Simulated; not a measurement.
input.yaml

```yaml
crystal:
  lattice:
    - [-1.7778048103, 1.7778048103, 1.7778048103]
    - [1.7778048103, -1.7778048103, 1.7778048103]
    - [1.7778048103, 1.7778048103, -1.7778048103]
  atoms:
    - { symbol: Mg, position: [0.0, 0.0, 0.0] }
hamiltonian:
  xc: pbesol
  pseudopotentials:
    kind: paw
    paw:
      Mg: "pseudopotentials/Mg.paw"
basis:
  ecutwfc: 420
  fft_grid_basis: typed
kpoints:
  mp_grid: { grid: [14, 14, 14], shift: [0, 0, 0] }
magnetization:
  spin_polarized: false
scf:
  occupations: { method: fermi_dirac, width: 0.1 }
  lower_state_search: "off"
output:
  stress: true
  write_density: true
  write_potential: true
  elf: true
  volumetric_format: npy
```

and its output:

```
Warning: the record states the generating functional pbe (its physics header spells it `PBE`), which answers neither for hamiltonian.xc's functional nor for the pbesol family's — results may be inconsistent (PPs are generated against a specific XC)
Engine: dft, x86_64-unknown-linux-gnu
Pseudopotentials: kind: paw
Pseudopotential: Mg, paw, valence charge 10, recommended cutoff 420 eV (normal) 
Functional definition: PBEsol
  exchange = pbesol_x
  correlation = pbesol_c
Crystal: 1 atoms, lattice volume = 22.476 Å³
Basis set: ecut = 420 eV, 429 PW (Γ)
Bands: 9, of which v1, the nominal top of the filled ones, is band 5 counted from 1 (4 counted from 0)
Symmetry: 48 space group operations
Space group: Im-3m (ITA 229), of the structure as read, at distance tolerance 2.8e-5 Å
k-points: 104 of 2744
Non-local potential: Mg, projectors of the file, l = 0: 3, l = 1: 2, l = 2: 1
PAW form: soft (Blöchl's): semilocal exchange-correlation on the pseudo side does not see the compensation charge
PAW frozen core: Mg, regenerated for the run's functional, and the local potential with it (the file was generated under x = pbe(κ = 0.804, μ = 0.2195149727645171), c = pbe(β = 0.06672455060314922))
PAW one-centre angular grid: Mg, 110 points (default); XC on 64 Gauss nodes
Initial density: superposition of atomic densities (neutral atoms: chi_scale 0, normalization atom), corrected by the library's trained network
Initial wavefunctions: pseudopotential atomic-orbital guess
Functional: x = pbesol(κ = 0.804, μ = 0.12345679012345678), c = pbesol(β = 0.046)
SCF iter   1: F=—  HF=-1912.030931 eV  |F-HF|=—  |Δ(HF+E_count)|=         —  Δρ=1.92e-3  dr2=3.06e-4  ethr=1.77e-3  ⟨swp⟩=5.3  Hψ=6543  notcnv=0
SCF iter   2: F=—  HF=-1912.030470 eV  |F-HF|=—  |Δ(HF+E_count)|=   4.61e-4  Δρ=5.30e-4  dr2=2.36e-5  ethr=3.06e-6  ⟨swp⟩=2.4  Hψ=2267  notcnv=0
SCF iter   3: F=—  HF=-1912.030447 eV  |F-HF|=—  |Δ(HF+E_count)|=   2.25e-5  Δρ=8.01e-5  dr2=7.54e-7  ethr=2.36e-7  ⟨swp⟩=2.0  Hψ=1452  notcnv=0
iter 4 did not close the SCF: its close was put off for the readings that it lacked (scf_convergence_deferred on its scf_iter line)
SCF iter   4: F=-1912.030448 eV  HF=-1912.030448 eV  |F-HF|=8.66e-8  |Δ(HF+E_count)|=   5.08e-7  Δρ=2.20e-5  dr2=3.47e-8  ethr=7.54e-9  ⟨swp⟩=2.0  Hψ=1366  notcnv=0
iter 5 did not close the SCF: its close was put off for the readings that it lacked (scf_convergence_deferred on its scf_iter line)
SCF iter   5: F=-1912.030448 eV  HF=-1912.030448 eV  |F-HF|=1.47e-9  |Δ(HF+E_count)|=   5.42e-8  Δρ=3.12e-6  dr2=5.85e-10  ethr=3.47e-10  ⟨swp⟩=2.0  Hψ=1455  notcnv=0
SCF iter   6: F=-1912.030448 eV  HF=-1912.030448 eV  |F-HF|=2.32e-11  |Δ(HF+E_count)|=  9.30e-10  Δρ=3.44e-7  dr2=9.44e-12  ethr=5.85e-12  ⟨swp⟩=4.0  Hψ=3975  notcnv=0
SCF 1 converged in 6 iterations: F = -1912.030448 eV  dr2 = 9.44e-12
SCF converged after 6 iterations
Free energy (F): -1912.030448 eV
Harris-Foulkes:  -1912.030448 eV  (|F-HF|=2.32e-11)
Internal energy: -1912.017325 eV  (E = F + TS)
E sigma→0 (E₀):  -1912.023886 eV
Entropy (-TS):   -0.013123 eV (-13.123 meV/atom)
Fermi energy:    5.833607 eV
--- Per-component energies (eV) ---
  E_band       = -354.528787
  E_kinetic    = 74.974503
  E_local      = -1611.677848  (includes V_loc(G=0)·N_el)
  E_nonlocal   = 96.396382
  E_hartree    = 574.618358
  E_xc         = -28.178688
  E_vxc        = -36.534031  (∫ρ·V_xc dr)
  E_paw        = -281.293466  (= ΣΔE_a)
  E_vpaw       = -26.924647  (= ΣTr[D̂ρ^β])
  E_aug_tail   = -0.000002  (compensation charges beyond the density's cutoff)
  E_ewald      = -736.915425
  E_core_change = 0.058862  (= ΣΔE_core)
  E_smearing   = -0.013123  (= −TS)
  E_closure    = 0.000000  (closes the sum)
  Σ components = -1912.030448   (vs F -1912.030448, Δ=0.00e0)
--- Stress (GPa, compression-positive) ---
        0.041535      -0.000000       0.000000
       -0.000000       0.041535       0.000000
       -0.000000      -0.000000       0.041535
  P = ⅓ Tr σ = 0.0415 GPa (0.415 kbar)
--- Band table (eV; the first three rows and the last of 104) ---
  k-point 0: bands = ["-69.8683", "-36.7913", "-36.7913", "-36.7913", "-1.2357", "18.9563", "18.9563", "18.9563", "20.9978"]
  k-point 1: bands = ["-69.8681", "-36.7931", "-36.7919", "-36.7913", "-1.1135", "17.5724", "18.3563", "18.4078", "19.9010"]
  k-point 2: bands = ["-69.8676", "-36.7982", "-36.7937", "-36.7913", "-0.7481", "15.1107", "17.3086", "17.5219", "18.7619"]
  k-point 103: bands = ["-69.8618", "-36.8185", "-36.8185", "-36.8185", "9.7047", "9.7047", "9.7047", "9.8133", "9.8133"]
```

Timing: the PBEsol equation of state behind this needed 0.6 s of wall time on 2 threads of Intel Xeon 6975P-C (Granite Rapids). The host was shared, and the program was a development build.
